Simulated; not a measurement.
`CC(C)O[Si]O` → `O[SiH]` + acetone at 400 K and 1 bar (β-hydride elimination).

Computed with an electronic-structure code on PBE0-D4/def2-TZVP structures; ΔE is electronic, products minus reactants. CCSD(T)/CBS adds triple-zeta CCSD(T) − MP2 to the extrapolated MP2 energy (def2 sets, frozen cores). This one scheme is used for every species. Each species was taken in one conformer, which may not be the lowest.

```csv
species,CCSD(T)/CBS energy (Eh),H − E (kJ/mol),S (J/(mol·K))
`CC(C)O[Si]O`,-558.46967,334.3,410.4
`O[SiH]`,-365.43832,70.5,255.7
`CC(C)=O`,-192.94016,245.2,326.6
```

H − E and S are ideal-gas, rigid-rotor, harmonic terms from PBE0-D4/def2-TZVP, for one conformer and one mirror image of each species. 1 Eh = 2625.50 kJ/mol, R = 8.31446 J/(mol·K).

Problem. By hand: ΔE, ΔH, ΔS and ΔG.

Solution. ΔE = (-365.43832) + (-192.94016) − (-558.46967) = 0.09119 Eh = 239.4 kJ/mol. Δ(H − E) = 70.5 + 245.2 − 334.3 = -18.6, so ΔH = 220.8 kJ/mol. ΔS = 255.7 + 326.6 − 410.4 = 171.9 J/(mol·K). ΔG = 220.8 − 400 × (171.9)/1000 = 152.0 kJ/mol.

Problem. By hand: the equilibrium constant, and the temperature at which ΔG would vanish if ΔH and ΔS stayed fixed.

Solution. log₁₀ K = −ΔG/(RT ln 10) = -19.8. ΔG = 0 at ΔH/ΔS = 1284 K.

The number of gas molecules changes by +1, which sets the sign of ΔS. A doubt of 5 kJ/mol in ΔE shifts log₁₀ K by 0.7 here. Other conformers and mirror images would add mixing entropy, several J/(mol·K) or more a flexible species. Modes under 60 cm⁻¹, often nearly free rotors, make the harmonic entropy too high. These are equilibria of isolated gas molecules and say nothing of rates. Largest T1 diagnostic: 0.016 (customary marks: 0.02 for closed shells, 0.045 for open ones).

Wall-clock times of runs on species here (4 to 14 atoms): PBE0-D4/def2-TZVP relaxation (3 runs), 2.1 to 79 s each; PBE0-D4/def2-TZVP vibrational analysis (3 runs), 6 s to 3.8 min each. They ran on 2 to 4 threads of Arm Neoverse V2 (where recorded). Some hosts were shared, and the program was a development build.
